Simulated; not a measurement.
YbTl₃, settings compared

input.yaml:

```yaml
crystal:
  lattice:
    - [4.657568, 0.0, 0.0]
    - [0.0, 4.657568, 0.0]
    - [0.0, 0.0, 4.657568]
  atoms:
    - { symbol: Tl, position: [0.0, 0.5, 0.5] }
    - { symbol: Tl, position: [0.5, 0.0, 0.5] }
    - { symbol: Tl, position: [0.5, 0.5, 0.0] }
    - { symbol: Yb, position: [0.0, 0.0, 0.0] }
  symmetry: { tolerance: 0.0003 }
kpoints:
  mp_grid: { grid: [4, 4, 4], shift: [0, 0, 0] }
magnetization:
  spin_polarized: false
scf:
  occupations: { method: fermi_dirac, width: 0.0819 }
hamiltonian:
  pseudopotentials: { kind: paw }
  xc: r2scan
basis:
  ecutwfc: 500
output:
  forces: true
  stress: true
  eigenvalues: true
  write_density: true
  write_potential: true
  elf: true
  volumetric_format: npy
```

The command:

```bash
dft run input.yaml --threads 1 --pin off --max-ram 2560MiB --backend cpu --events-out ev --progress --plain --runs-dir out
```

Origin of the cell: a known structure type with other elements, at an estimated volume, so it need not be a known compound.

Output of this run (shortened):

```
Pseudopotentials: kind: paw
Pseudopotential: Tl, paw, valence charge 13, recommended cutoff 500 eV (meta_gga), Tl.paw
Pseudopotential: Yb, paw, valence charge 24, recommended cutoff 500 eV (meta_gga), Yb.paw
Functional definition: r2SCAN
  exchange = r2scan_x(k0 = k0, k1 = k1, a1 = a1)
  correlation = r2scan_c
Crystal: 4 atoms, lattice volume = 101.036 Å³
Basis set: ecut = 500 eV, 2553 PW (Γ), exchange–correlation on 144×144×144 points (64 copies of the dense FFT grid, shifted against one another)
Bands: 38, of which v1, the nominal top of the filled ones, is band 32 counted from 1 (31 counted from 0)
Symmetry: 48 space group operations
Space group: Pm-3m (ITA 221), of the structure as read, at distance tolerance 1.4e-3 Å
[… 7 lines left out …]
Initial density: superposition of atomic densities (neutral atoms: chi_scale 0, normalization atom), corrected by the library's trained network
Functional: x = r2scan, c = r2scan; τ floored in thin density (d = 2e-4 eV/Å³)
SCF iter   1: F=—  HF=-48182.832611 eV  Δρ=2.75e-2  dr2=6.97e-1  dr2_τ=3.45e-2  defer=1
SCF iter   2: F=—  HF=-48185.056706 eV  Δρ=2.49e-1  dr2=6.10e1  dr2_τ=2.54e-2  defer=17  recentre
SCF iter   3: F=—  HF=-48182.837452 eV  Δρ=2.29e-2  dr2=4.84e-1  dr2_τ=4.71e-3  defer=1
SCF iter   4: F=—  HF=-48182.783296 eV  Δρ=7.29e-3  dr2=5.27e-2  dr2_τ=4.41e-4  defer=3
SCF iter   5: F=—  HF=-48182.780875 eV  Δρ=7.95e-3  dr2=6.14e-2  dr2_τ=1.93e-4  defer=5
[… 5 lines left out …]
SCF iter  11: F=—  HF=-48182.775212 eV  Δρ=1.78e-4  dr2=2.66e-5  dr2_τ=5.13e-7  defer=8
SCF iter  12: F=—  HF=-48182.775208 eV  Δρ=3.07e-5  dr2=7.71e-7  dr2_τ=1.80e-8  defer=8
SCF iter  13: F=—  HF=-48182.775207 eV  Δρ=4.16e-5  dr2=1.47e-6  dr2_τ=6.41e-9  defer=8
SCF iter  14: F=—  HF=-48182.775207 eV  Δρ=2.97e-6  dr2=6.09e-9  dr2_τ=5.43e-10
SCF iter  15: F=-48182.775207 eV  HF=-48182.775207 eV  Δρ=1.72e-6  dr2=3.12e-9  dr2_τ=1.56e-11
SCF 1 converged in 15 iterations: F = -48182.775207 eV  dr2 = 3.12e-9
SCF converged after 15 iterations
Free energy (F): -48182.775207 eV
Harris-Foulkes:  -48182.775207 eV  (|F-HF|=1.51e-9)
Internal energy: -48182.666576 eV  (E = F + TS)
E sigma→0 (E₀):  -48182.720892 eV
Entropy (-TS):   -0.108631 eV (-27.158 meV/atom)
Fermi energy:    12.910241 eV
--- Per-component energies (eV) ---
  E_band       = 147.821639
  E_kinetic    = 1367.970067
  E_local      = -8538.539637  (includes V_loc(G=0)·N_el)
  E_nonlocal   = 1491.534530
  E_hartree    = 3600.486298
  E_xc         = -818.370779
  E_vxc        = -703.061439  (∫ρ·V_xc dr)
  E_paw        = -37940.901899  (= ΣΔE_a)
  E_vpaw       = -721.756329  (= ΣTr[D̂ρ^β])
  E_aug_tail   = 0.000058  (compensation charges beyond the density's cutoff)
  E_vtau       = 50.706961  (kinetic-family band-sum trace: ∫τ·v_τ [+ j·A + Jᵃ·Aᵃ] dr)
  E_ewald      = -7348.813704
  E_core_change = 3.968489  (= ΣΔE_core)
  E_smearing   = -0.108631  (= −TS)
  Σ components = -48182.775207   (vs F -48182.775207, Δ=0.00e0)
--- Forces (eV/Å), atoms counted from 1 ---
  atom   1  Tl     0.000000    -0.000000     0.000000
  atom   2  Tl     0.000000    -0.000000     0.000000
  atom   3  Tl     0.000000    -0.000000     0.000000
  atom   4  Yb    -0.000000     0.000000     0.000000
  max |Σ_I F_I| component: 0.0 eV/Å
--- Stress (GPa, compression-positive) ---
        3.361078       0.000000       0.000000
        0.000000       3.361078       0.000000
        0.000000       0.000000       3.361078
  P = ⅓ Tr σ = 3.3611 GPa (33.611 kbar)
```

The same input was run again with these changes:

1. `basis.ecutwfc` 500 → "250 eV"
2. `hamiltonian.pseudopotentials` { kind: paw } → { kind: nc, accuracy: standard }; `basis.ecutwfc` 500 → "18.4 Ry"
3. `kpoints.mp_grid.shift` [0, 0, 0] → [0.5, 0.5, 0.5]; `basis.ecutwfc` 500 → "22.0 Ry"
4. `magnetization` { spin_polarized: false } → { spin_polarized: true, spin_orbit: true }; `hamiltonian.pseudopotentials` { kind: paw } → { kind: nc }; `scf.max_iter` default → 50; typed moments: none

| run | end | SCF iterations | P (GPa) | max force component (eV/Å) | gap on mesh (eV) | moment (μB) | ΔE(σ→0) (meV/atom) |
| --- | --- | --- | --- | --- | --- | --- | --- |
| base | converged | 15 | 3.36 | 0.000 | none | – | 0 |
| 1 | converged | 13 | 4.74 | 0.000 | none | – | 982.81 |
| 2 | input refused | 0 | – | – | – | – | – |
| 3 | converged | 14 | 3.38 | 0.000 | none | – | 148.82 |
| 4 | input refused | 0 | – | – | – | – | – |

Energies are compared only where functional, datasets, charge and starting cell are the same.

Not properties of the system: run 1 (too coarse or loose: `basis.ecutwfc` = "250 eV"), run 3 (too coarse or loose: `basis.ecutwfc` = "22.0 Ry").

Caveats of the base run: f shells without a U or exact exchange are poorly placed; no spin polarisation, so a magnetic state may lie lower; no spin-orbit coupling, though heavy elements are present; the k mesh is coarse if the cell is a metal.

Run 1: the cutoff lies below the datasets' advice.
Run 3: the cutoff lies below the datasets' advice.

The base run ran for 5.7 s on 1 thread of Intel(R) Xeon(R) 6975P-C (Granite Rapids), with other jobs on the host, peak memory 0.7 GiB, from the program's own first density.
